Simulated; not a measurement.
Computed with DFT PBE, scalar-relativistic, plane waves, PAW. Cutoff 420 eV, Γ-centred meshes of about 0.25 Å⁻¹ or finer for metals and 0.3 Å⁻¹ for insulators (2π included), Gaussian smearing. No spin polarisation.

These are static total energies at zero pressure.

Two forms of GaSi2S2 were relaxed alike.

A.

```cif
data_structure
_symmetry_space_group_name_H-M 'P6_3/mmc'
_symmetry_Int_Tables_number 194
_cell_length_a 3.3130
_cell_length_b 3.3130
_cell_length_c 20.4713
_cell_angle_alpha 90.000
_cell_angle_beta 90.000
_cell_angle_gamma 120.000
_cell_volume 194.59
loop_
_atom_site_label
_atom_site_type_symbol
_atom_site_symmetry_multiplicity
_atom_site_Wyckoff_symbol
_atom_site_fract_x
_atom_site_fract_y
_atom_site_fract_z
_atom_site_occupancy
Ga1 Ga 2 c 0.66667 0.33333 0.75000 1
Si1 Si 4 e 0.00000 0.00000 0.65653 1
S1 S 4 f 0.66667 0.33333 0.09283 1
```

B.

```cif
data_structure
_symmetry_space_group_name_H-M 'R-3m:H'
_symmetry_Int_Tables_number 166
_cell_length_a 3.3452
_cell_length_b 3.3452
_cell_length_c 31.3490
_cell_angle_alpha 90.000
_cell_angle_beta 90.000
_cell_angle_gamma 120.000
_cell_volume 303.81
loop_
_atom_site_label
_atom_site_type_symbol
_atom_site_symmetry_multiplicity
_atom_site_Wyckoff_symbol
_atom_site_fract_x
_atom_site_fract_y
_atom_site_fract_z
_atom_site_occupancy
Ga1 Ga 3 a 0.00000 0.00000 0.00000 1
Si1 Si 6 c 0.66667 0.33333 0.94015 1
S1 S 6 c 0.33333 0.66667 0.89899 1
```

Question: Which would you expect to be lower, and how large is the difference?

Answer: B is lower, by 26 meV/atom. A has space group P6_3/mmc (No. 194), 19.5 Å³/atom and no gap on its mesh; B has space group R-3m (No. 166), 20.3 Å³/atom and no gap. In A, Ga has 6 Si at 2.71 Å; Si has 3 S at 2.31 Å and 3 Ga at 2.71 Å; S is surrounded by 3 Si at 2.31 Å. In B, Ga has 6 Si at 2.69 Å; around Si lie 3 S at 2.32 Å and 3 Ga at 2.69 Å; S is surrounded by 3 Si at 2.32 Å. Both come from trial cells of a structure search, whose lowest cell (P-3m1, 20.9 Å³/atom) lies 70 meV/atom below the lower of the two.

For metals, differences of a few meV/atom aren't resolved. No dispersion correction is applied, so the spacing and binding between layers, chains or molecules are poorly described (P6_3/mmc, R-3m), and this can change margins and order among such cells. In R-3m an odd number of electrons in the primitive cell allows no gap without spin; a larger cell or a magnetic state could open one. Cells relaxed within their symmetry can be saddle points. Some candidate types were left out of the draw beforehand, so a known form may be missing.

Timing: 3 of the runs behind this (PBE cell relaxation; inputs of 5 to 10 atoms) needed 46 s to 3.5 min of wall time each, on one thread of AMD EPYC 7R43 (Zen 3). Launch command: `dft run input.yaml --threads 1 --pin off --max-ram 2560MiB --backend cpu --events-out ev --progress --plain --runs-dir out`. The hosts were shared with other jobs. The program was a development build.
